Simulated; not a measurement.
This trial cell of Ta2Nb3B was written down by chemical analogy (I4/mmm, No. 139). Its size is a guess.

```
Ta Nb B
1.0
    -1.62500    1.62500    9.10000
     1.62500   -1.62500    9.10000
     1.62500    1.62500   -9.10000
Ta Nb B
2 3 1
Direct
  0.79500 0.79500 0.00000
  0.20500 0.20500 0.00000
  0.61500 0.61500 0.00000
  0.38500 0.38500 0.00000
  0.00000 0.00000 0.00000
  0.50000 0.50000 0.00000
```

Method: DFT PBE, scalar-relativistic, plane waves, PAW. Cutoff 420 eV, Gaussian smearing, Γ-centred meshes. Cell and atoms relax first on a coarse mesh, the cell is then made exact in the group found at 0.06 to 0.08 Å, and last on a converged mesh; the steps can't lower the symmetry of their start. No spin polarisation.

A guess keeps its type if space group and coordination stay and the shape of the cell changes little (axis ratios within about 15 %, angles within 6°); the volume may change.

Question: Does it keep its structure type, or change into something else?

Answer: It keeps its type. The symmetry stays I4/mmm (No. 139). The volume per atom grows by 4.4 %, from 16.0 to 16.7 Å³. The shortest distance goes from 2.09 Å (Nb–B) to 2.21 Å (Nb–B). The ratio c/a of the conventional cell changes by a factor of 1.02. Counting neighbours within 15 % of an atom's shortest distance, the start has B 6, Nb 1/4, Ta 8 and the end B 6, Nb 1/4, Ta 8.

The last run used a 14×14×14 mesh for its 6-atom cell and Gaussian smearing of 0.10 eV. These runs have no spin–orbit coupling, which can matter for Ta. A later test with randomly moved atoms came back to the same energy, though modes that don't fit the test's cell weren't probed.

In counts of neighbours, a slash parts the counts of unlike sites.

Wall time of the runs with 6 atoms in the input, where recorded: PBE single point, 23 s; PBE cell relaxation (2 runs), 25 s to 2.4 min each. They ran on one thread of Intel Xeon 6975P-C (Granite Rapids). Launch command: `dft run input.yaml --threads 1 --pin off --max-ram 2560MiB --backend cpu --events-out ev --progress --plain --runs-dir out`. Each time covers all that its run computed. The hosts were shared, so the times are rough. The program was a development build.
